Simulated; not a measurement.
# How the conductance of Mg/AlN/Mg changes with thickness, part 2 of 6

Aim: the conductance of Mg/AlN/Mg junctions as the barrier thickens. Both electrodes are Mg hcp(0001); the barrier is AlN zinc blende(111) (whole bilayers). In the first transport cell, after relaxation, the nearest pair of electrode and barrier is Mg–N at 2.06 Å, along the normal, at the lower face and Mg–Al at 3.20 Å, at a slant, at the upper one. All share a net of side 3.19 Å, which strains the lower electrode by +0.0 % and the barrier by +2.5 %, against typed lattice constants near PBE's. The first steps treat the bulk electrodes alone.

PBE DFT, plane waves, PAW files (the session's first sound run).

So far: Starting point; Layer spacing of the electrode.

### Step 3. Relaxing the interfaces

System of this step: Mg/AlN/Mg. The cell holds 14 atoms: 8 Mg, 3 N and 3 Al. Its edges and angles: a = 3.190 Å, b = 3.190 Å, c = 41.288 Å, α = 90.0°, β = 90.0°, γ = 120.0°. Vacuum lies along c.

Tunnelling depends exponentially on distance, so the interfaces are relaxed first. A short slab in vacuum serves: only the barrier and the layers next to it are taken over, and later cells can add or drop layers in the barrier's middle. The dipole correction removes the field that unlike faces would set up across the vacuum.

The input, input.yaml:

```yaml
crystal:
  lattice:
    - [3.19, 0.0, 0.0]
    - [-1.595, 2.7626210381, 0.0]
    - [0.0, 0.0, 41.2876197705]
  atoms:
    - { symbol: Mg, position: [0.33333333, 0.66666667, 0.1937626835] }
    - { symbol: Mg, position: [0.0, 0.0, 0.2566144539] }
    - { symbol: Mg, position: [0.33333333, 0.66666667, 0.3194662243] }
    - { symbol: Mg, position: [0.0, 0.0, 0.3823179948] }
    - { symbol: "N", position: [0.0, 0.0, 0.4348761227] }
    - { symbol: Al, position: [0.33333333, 0.66666667, 0.4499856347] }
    - { symbol: "N", position: [0.33333333, 0.66666667, 0.4953141707] }
    - { symbol: Al, position: [0.66666667, 0.33333333, 0.5104236828] }
    - { symbol: "N", position: [0.66666667, 0.33333333, 0.5557522188] }
    - { symbol: Al, position: [0.0, 0.0, 0.5708617308] }
    - { symbol: Mg, position: [0.33333333, 0.66666667, 0.6176820052] }
    - { symbol: Mg, position: [0.66666667, 0.33333333, 0.6805337757] }
    - { symbol: Mg, position: [0.33333333, 0.66666667, 0.7433855461] }
    - { symbol: Mg, position: [0.66666667, 0.33333333, 0.8062373165] }
kpoints:
  mp_grid: { grid: [8, 8, 1] }
scf:
  occupations: { method: fermi_dirac, width: 0.1 }
  max_iter: 150
hamiltonian:
  xc: pbe
efield:
  axis: 3
  dipole_correction: true
relax:
  f_tol: 0.04
  max_steps: 60
output:
  forces: true
```

The run is started by

```
$ dft run input.yaml --threads 4 --pin off --max-ram 12288MiB --backend cpu --events-out ev --progress --plain --runs-dir out
```

Numbers of over 12 decimals in the logs are rounded to 6 here.

Log:

```text
[...]
Crystal: 14 atoms, lattice volume = 363.858 Å³
Basis set: ecut = 420 eV, 7193 PW (Γ), exchange–correlation on 48×48×576 points (8 copies of the dense FFT grid, shifted against one another)
Bands: 66, of which v1, the nominal top of the filled ones, is band 52 counted from 1 (51 counted from 0)
Symmetry: 6 space group operations
[...]
k-points: 10 of 64 (time reversal used)
[...]
SCF iter   1: F=—  HF=-18160.476591 eV  |F-HF|=—  |Δ(HF+E_count)|=         —  Δρ=2.83e-3  dr2=9.93e-1  ethr=1.77e-3  p=0.009 e·Å  D=4.67e-3 V/Å  ΔV_dip=-0.19 eV  dr2_dipole=2.15e-1  V_vac-E_F(+/−)=3.71/3.90 eV  ⟨swp⟩=10.3  Hψ=3281  notcnv=0  defer=19
efield: sawtooth ramp at fractional position 0.9500 (placed from the atoms, in the widest stretch of the axis that holds none; the zero of the levels goes with the place), width 0.1000; the density the first Hamiltonian is built on has a dipole p = 0.009 e·Å; the dipole correction subtracts the counter field D = 4.67e-3 V/Å, which shifts the + side's vacuum level by -0.19 eV against the − side's; the planar-averaged density in the ramp window peaks in size at 4.8e-5 e/Å³
[...]
SCF iter   2: F=—  HF=-18160.444034 eV  |F-HF|=—  |Δ(HF+E_count)|=   3.26e-2  Δρ=1.01e-3  dr2=2.98e-2  ethr=9.55e-4  p=-0.002 e·Å  D=-8.97e-4 V/Å  ΔV_dip=0.04 eV  dr2_dipole=6.97e-3  V_vac-E_F(+/−)=3.79/3.75 eV  ⟨swp⟩=1.9  Hψ=794  notcnv=0  defer=17
[...]
SCF iter   6: F=-18160.441514 eV  HF=-18160.441517 eV  |F-HF|=3.05e-6  |Δ(HF+E_count)|=   1.59e-6  Δρ=2.45e-5  dr2=5.20e-6  ethr=3.85e-8  p=-0.006 e·Å  D=-3.19e-3 V/Å  ΔV_dip=0.13 eV  dr2_dipole=2.42e-7  V_vac-E_F(+/−)=3.80/3.66 eV  ⟨swp⟩=4.2  Hψ=1935  notcnv=0
WARN: efield: at this solve's end the planar-averaged density reaches 1.60e-5 e/Å³ inside the ramp window [0.9258, 0.0742] (bound 1e-5 e/Å³); the window's nearer edge stands 4.94 Å from this solve's nearest atom along the axis. Its work functions, free energy, forces, stress, dipole, levels and responses can be off, and this figure does not tell by how much. A short vacuum, a low `basis.ecutwfc` or `basis.ecutrho_ratio` and negative occupations (`scf.occupations.method`) can put density there. See the manual's quickstart, § The vacuum guard
SCF 1 converged in 6 iterations: F = -18160.441514 eV  dr2 = 5.20e-6
[...]
relax step   1: F+E_penalty+E_count = -18160.44151424 eV  Δ(F+E_penalty+E_count) = +0.000e0 eV  max|allowed force component| = 2.232e0 eV/Å  Δτ_max = 0.0000 Å  (6 SCF iters, dr2 threshold 4.00e-5 eV, accepted)
[...]
SCF iter   1: F=—  HF=-18160.991906 eV  |F-HF|=—  |Δ(HF+E_count)|=         —  Δρ=4.31e-3  dr2=1.98e-1  ethr=2.05e-4  p=-0.006 e·Å  D=-3.19e-3 V/Å  ΔV_dip=0.13 eV  dr2_dipole=3.66e-4  V_vac-E_F(+/−)=3.78/3.65 eV  ⟨swp⟩=1.0  Hψ=2488  notcnv=0  defer=18
efield: sawtooth ramp at fractional position 0.9500 (handed on by an earlier solve), width 0.1000; the density the first Hamiltonian is built on has a dipole p = -0.006 e·Å; the dipole correction subtracts the counter field D = -3.19e-3 V/Å, which shifts the + side's vacuum level by +0.13 eV against the − side's; the planar-averaged density in the ramp window peaks in size at 1.7e-5 e/Å³
[...]
SCF iter   2: F=—  HF=-18160.963029 eV  |F-HF|=—  |Δ(HF+E_count)|=   2.89e-2  Δρ=2.21e-3  dr2=2.30e-2  ethr=1.90e-4  p=-0.007 e·Å  D=-3.39e-3 V/Å  ΔV_dip=0.14 eV  dr2_dipole=4.85e-4  V_vac-E_F(+/−)=3.80/3.66 eV  ⟨swp⟩=2.0  Hψ=958  notcnv=0  defer=18
[...]
SCF iter   6: F=-18160.957046 eV  HF=-18160.957052 eV  |F-HF|=5.66e-6  |Δ(HF+E_count)|=   5.81e-6  Δρ=2.90e-5  dr2=5.96e-6  ethr=8.47e-8  p=-0.007 e·Å  D=-3.55e-3 V/Å  ΔV_dip=0.15 eV  dr2_dipole=1.28e-6  V_vac-E_F(+/−)=3.81/3.66 eV  ⟨swp⟩=4.0  Hψ=1740  notcnv=0
[...]
SCF 2 converged in 6 iterations: F = -18160.957046 eV  dr2 = 5.96e-6
relax step   2: F+E_penalty+E_count = -18160.95704599 eV  Δ(F+E_penalty+E_count) = -5.155e-1 eV  max|allowed force component| = 8.612e-1 eV/Å  Δτ_max = 0.1911 Å  (6 SCF iters, dr2 threshold 1.00e-4 eV, accepted)
[...]
SCF iter   6: F=-18161.206758 eV  HF=-18161.206766 eV  |F-HF|=7.75e-6  |Δ(HF+E_count)|=   8.71e-7  Δρ=4.24e-5  dr2=1.12e-5  ethr=4.46e-8  p=-0.008 e·Å  D=-3.84e-3 V/Å  ΔV_dip=0.16 eV  dr2_dipole=5.26e-8  V_vac-E_F(+/−)=3.82/3.66 eV  ⟨swp⟩=4.4  Hψ=1939  notcnv=0
[...]
SCF 3 converged in 6 iterations: F = -18161.206758 eV  dr2 = 1.12e-5
[...]
relax step   3: F+E_penalty+E_count = -18161.20675811 eV  Δ(F+E_penalty+E_count) = -2.497e-1 eV  max|allowed force component| = 2.986e-1 eV/Å  Δτ_max = 0.1916 Å  (6 SCF iters, dr2 threshold 4.64e-5 eV, accepted)
[...]
relax step   4: F+E_penalty+E_count = -18161.25949763 eV  Δ(F+E_penalty+E_count) = -5.274e-2 eV  max|allowed force component| = 9.570e-2 eV/Å  Δτ_max = 0.1959 Å  (6 SCF iters, dr2 threshold 1.07e-5 eV, accepted)
[...]
relax step   5: F+E_penalty+E_count = -18161.26304818 eV  Δ(F+E_penalty+E_count) = -3.551e-3 eV  max|allowed force component| = 8.434e-2 eV/Å  Δτ_max = 0.1240 Å  (8 SCF iters, accepted)
SCF iter   1: F=—  HF=-18161.265633 eV  |F-HF|=—  |Δ(HF+E_count)|=         —  Δρ=8.85e-4  dr2=4.35e-2  ethr=1.92e-4  p=-0.004 e·Å  D=-2.22e-3 V/Å  ΔV_dip=0.09 eV  dr2_dipole=5.83e-3  V_vac-E_F(+/−)=3.76/3.67 eV  ⟨swp⟩=3.3  Hψ=1368  notcnv=0  defer=24
[...]
SCF iter   7: F=-18161.264267 eV  HF=-18161.264267 eV  |F-HF|=3.47e-8  |Δ(HF+E_count)|=   5.61e-8  Δρ=3.57e-6  dr2=5.59e-8  ethr=9.62e-11  p=-0.005 e·Å  D=-2.51e-3 V/Å  ΔV_dip=0.10 eV  dr2_dipole=7.82e-11  V_vac-E_F(+/−)=3.76/3.66 eV  ⟨swp⟩=4.0  Hψ=1851  notcnv=0
[...]
SCF 6 converged in 7 iterations: F = -18161.264267 eV  dr2 = 5.59e-8
relax step   6: F+E_penalty+E_count = -18161.26426684 eV  Δ(F+E_penalty+E_count) = -1.219e-3 eV  max|allowed force component| = 2.504e-2 eV/Å  Δτ_max = 0.0334 Å  (7 SCF iters, accepted)
SCF converged after 7 iterations
Free energy (F): -18161.264267 eV
[...]
Internal energy: -18161.144401 eV  (E = F + TS)
E sigma→0 (E₀):  -18161.204334 eV
Entropy (-TS):   -0.119866 eV (-8.562 meV/atom)
Fermi energy:    3.194653 eV
Dipole field:    D = -0.002501 V/Å  (p = -0.005029 e·Å, saw-weighted, corrected)
Work function:   Φ+ = 3.7622 eV   Φ− = 3.6595 eV
Levels:          The Fermi level and band energies are counted from a zero that moves with the ramp; work functions are not
Vacuum region:   at the solve's end the planar-averaged density reaches 3.62e-5 e/Å³ inside the ramp window [0.9258, 0.0742] (bound 1e-5 e/Å³)
[...]
--- Forces (eV/Å), atoms counted from 1 ---
  atom   1  Mg     0.00000000    -0.00000000    -0.00216403
  atom   2  Mg     0.00000000     0.00000000     0.00384705
  atom   3  Mg     0.00000000    -0.00000000    -0.00208736
  atom   4  Mg     0.00000000     0.00000000     0.00241434
  atom   5  N      0.00000000    -0.00000000    -0.01667746
  atom   6  Al     0.00000000     0.00000000     0.02128831
  atom   7  N      0.00000000    -0.00000000    -0.01655857
  atom   8  Al     0.00000000     0.00000000     0.02504259
  atom   9  N     -0.00000000    -0.00000000    -0.01535488
  atom  10  Al     0.00000000     0.00000000    -0.00087232
  atom  11  Mg     0.00000000    -0.00000000     0.00103788
  atom  12  Mg     0.00000000    -0.00000000    -0.00169744
  atom  13  Mg     0.00000000     0.00000000     0.00054056
  atom  14  Mg     0.00000000    -0.00000000     0.00127194
  max |Σ_I F_I| component: 3.06e-5 eV/Å
--- Relaxed structure (6 steps of the walk, 6 accepted, 0 SCFs on fresh bases) ---
  F+E_penalty+E_count = -18161.26426684 eV   max|allowed force component| = 2.504e-2 eV/Å
  atoms:
    - { symbol: Mg, position: [0.333333, 0.666667, 0.195292] }
    - { symbol: Mg, position: [1.7880358405421037e-17, -2.190235936762483e-17, 0.257832] }
    - { symbol: Mg, position: [0.333333, 0.666667, 0.318984] }
    - { symbol: Mg, position: [1.0052376845955302e-17, -2.190235936762483e-17, 0.378818] }
    - { symbol: N, position: [5.582364487995945e-18, -2.190235936762483e-17, 0.428682] }
    - { symbol: Al, position: [0.333333, 0.666667, 0.441959] }
    - { symbol: N, position: [0.333333, 0.666667, 0.489149] }
    - { symbol: Al, position: [0.666667, 0.333333, 0.502856] }
    - { symbol: N, position: [0.666667, 0.333333, 0.550033] }
    - { symbol: Al, position: [5.483192799622789e-18, -2.190235936762483e-17, 0.564608] }
    - { symbol: Mg, position: [0.333333, 0.666667, 0.628041] }
    - { symbol: Mg, position: [0.666667, 0.333333, 0.691182] }
    - { symbol: Mg, position: [0.333333, 0.666667, 0.753505] }
    - { symbol: Mg, position: [0.666667, 0.333333, 0.816274] }
```

It took 26 s on 4 threads of Arm Neoverse V1, shared host; peak memory 0.83 GiB.

Relaxation path:

```csv
step,energy less that of the first step (eV),largest force component (eV/Å)
1,0.0000,2.2320
2,-0.5155,0.8612
3,-0.7652,0.2986
4,-0.8180,0.0957
5,-0.8215,0.0843
6,-0.8228,0.0250
```

The run keeps the 6 symmetry operations that it works with, so distortions that break them were not tested.

The atoms that moved most (Å):

```csv
atom,dx,dy,dz,length
Mg12,0.000,0.000,0.440,0.440
Mg11,0.000,0.000,0.428,0.428
Mg13,0.000,0.000,0.418,0.418
Mg14,0.000,0.000,0.414,0.414
Al6,0.000,0.000,-0.331,0.331
Al8,0.000,0.000,-0.312,0.312
Al10,0.000,0.000,-0.258,0.258
N5,0.000,0.000,-0.256,0.256
```

Numbers from this step:

| Item | Value |
| --- | --- |
| free energy | -18161.2643 eV |
| Fermi energy | 3.195 eV |

The largest force component on a free atom ends at 0.025 eV/Å. At one or more of this run's solves the program warned of density in the dipole ramp over its bound, where dipole, forces and levels can be off.

(Continued in part 3 of 6.)

[Logs are printed without paths, hosts, clocks, repeated set-up lines and the standing remarks that a program may print on its own settings, such as how far it seeks lower states.]

[Hosts, paths, dates, database ids (printed as entryN), source tags and the programs' standing remarks are cut or masked in the printed files.]
